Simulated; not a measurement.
Computed with DFT PBE, scalar-relativistic, plane waves, PAW. Settings: cutoff 420 eV, Γ-centred meshes spaced at most about 0.3 Å⁻¹ (2π included), Gaussian smearing. Spin is collinear in cells that carry moments; the others ran without spin or lost their moments.

All energies are static (0 K, no zero-point motion).

Two forms of OsCl₄ were relaxed alike.

A. (parallel moments up to 1.0 μB)

```cif
data_structure
_symmetry_space_group_name_H-M 'Cmmm'
_symmetry_Int_Tables_number 65
_cell_length_a 8.5662
_cell_length_b 9.7793
_cell_length_c 3.6319
_cell_angle_alpha 90.000
_cell_angle_beta 90.000
_cell_angle_gamma 90.000
_cell_volume 304.25
loop_
_atom_site_label
_atom_site_type_symbol
_atom_site_symmetry_multiplicity
_atom_site_Wyckoff_symbol
_atom_site_fract_x
_atom_site_fract_y
_atom_site_fract_z
_atom_site_occupancy
Os1 Os 2 c 0.50000 0.00000 0.50000 1
Cl1 Cl 4 i 0.50000 0.84059 0.00000 1
Cl2 Cl 4 h 0.76529 0.00000 0.50000 1
```

B. (no moments)

```cif
data_structure
_symmetry_space_group_name_H-M 'I-43m'
_symmetry_Int_Tables_number 217
_cell_length_a 7.8385
_cell_length_b 7.8385
_cell_length_c 7.8385
_cell_angle_alpha 90.000
_cell_angle_beta 90.000
_cell_angle_gamma 90.000
_cell_volume 481.62
loop_
_atom_site_label
_atom_site_type_symbol
_atom_site_symmetry_multiplicity
_atom_site_Wyckoff_symbol
_atom_site_fract_x
_atom_site_fract_y
_atom_site_fract_z
_atom_site_occupancy
Os1 Os 2 a 0.00000 0.00000 0.00000 1
Cl1 Cl 8 c 0.16230 0.16230 0.16230 1
```

Task: Which form is favoured at zero pressure, and by what margin per atom?

Result: A is lower, by 244 meV/atom. A has space group Cmmm (No. 65), 30.4 Å³/atom and a gap of 0.58 eV on its mesh; B has space group I-43m (No. 217), 48.2 Å³/atom and a gap of 0.85 eV. Counting Cl atoms around Os (those within 1.25 times the shortest such distance or 1.15 times the sum of covalent radii), A has Os 6 and B has Os 4. Their magnetic states differ too, which can make part of the margin. Origin: A, reached from a cell as deposited in COD, among other starts; B, invented.

Weakly bound directions are ill-defined at this level, which has no dispersion term (Cmmm, I-43m), and this can change margins and order among such cells. Spin–orbit coupling, which can matter for Os, is left out. Kohn–Sham gaps at this level usually fall short of measured ones. Another magnetic order may lie lower. Cells relaxed within their symmetry can be saddle points.
